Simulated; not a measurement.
# WO2: the cost of one run

Program: an electronic-structure code. Level of theory: DFT, PBE, plane-wave PAW, default files, scalar-relativistic. These are calculated values, not measurements.

### Step 1. Starting point

Symmetry: P4_2/mnm, No. 136, tetragonal system. Conventional cell: a = 4.860 Å, b = 4.860 Å, c = 2.770 Å, α = 90.00°, β = 90.00°, γ = 90.00°. W (site symmetry mmm) is surrounded by 6 O at 1.95 to 2.06 Å. Around O (site symmetry m2m) lie 3 W at 1.95 to 2.06 Å.

As a file:

```
CELL_PARAMETERS angstrom
4.86000 0.00000 0.00000
0.00000 4.86000 0.00000
0.00000 0.00000 2.77000
ATOMIC_POSITIONS crystal
W 0.00000 0.00000 0.00000
W 0.50000 0.50000 0.50000
O 0.30000 0.30000 0.00000
O 0.20000 0.80000 0.50000
O 0.70000 0.70000 0.00000
O 0.80000 0.20000 0.50000
```

The earlier run gave: no gap over 0.1 eV on the mesh, largest force 3.626 eV/Å, pressure 20.5 GPa.

Site by site (atoms counted from 1):

| site | atoms | first shell | V_zz (10²¹ V/m²) | η | C_Q (MHz) |
| --- | --- | --- | --- | --- | --- |
| W | 1, 2 | 6 O at 1.95–2.06 Å | 35.4 | 0.62 | – |
| O | 3, 4, 5, 6 | 3 W at 1.95–2.06 Å | 2.73 | 0.23 | -1.69 (¹⁷O) |

C_Q = eQV_zz/h, which is 24.18 MHz for Q = 1 b and V_zz = 10²¹ V/m²; η = (V_xx − V_yy)/V_zz. Nuclear quadrupole moments: year-2017 set (Pyykkö). A dash under C_Q marks elements without a common quadrupolar isotope.

### Step 2. Z stretched by -2 %, ions relaxed

The input, input.yaml:

```yaml
crystal:
  lattice:
    - [4.86, 0.0, 0.0]
    - [0.0, 4.86, 0.0]
    - [0.0, 0.0, 2.7146]
  atoms:
    - { symbol: W, position: [0.0, 0.0, 0.0], spin: 2.0 }
    - { symbol: W, position: [0.5, 0.5, 0.5], spin: 2.0 }
    - { symbol: O, position: [0.2828974487, 0.2828974487, 0.0] }
    - { symbol: O, position: [0.2171025513, 0.7828974487, 0.5] }
    - { symbol: O, position: [0.7171025513, 0.7171025513, 0.0] }
    - { symbol: O, position: [0.7828974487, 0.2171025513, 0.5] }
magnetization:
  spin_polarized: true
kpoints:
  mp_grid: { grid: [10, 10, 17] }
scf:
  occupations: { method: fermi_dirac, width: 0.05 }
hamiltonian:
  xc: pbe
  pseudopotentials: { kind: paw }
output:
  forces: true
  stress: true
  populations: true
  efg: { quadrupole_moments_barn: { O: -0.02558 }, contact_densities: true }
relax:
  f_tol: 0.02
  max_steps: 60
```

The run is started by

```console
dft run input.yaml --threads 1 --pin off --max-ram 3072MiB --backend cpu --events-out ev --progress --plain --runs-dir out
```

Q: Estimate wall time and peak memory on 1 thread of Intel Xeon 6975P-C (Granite Rapids), shared host.

About 95 s, with a peak of 1 GiB.
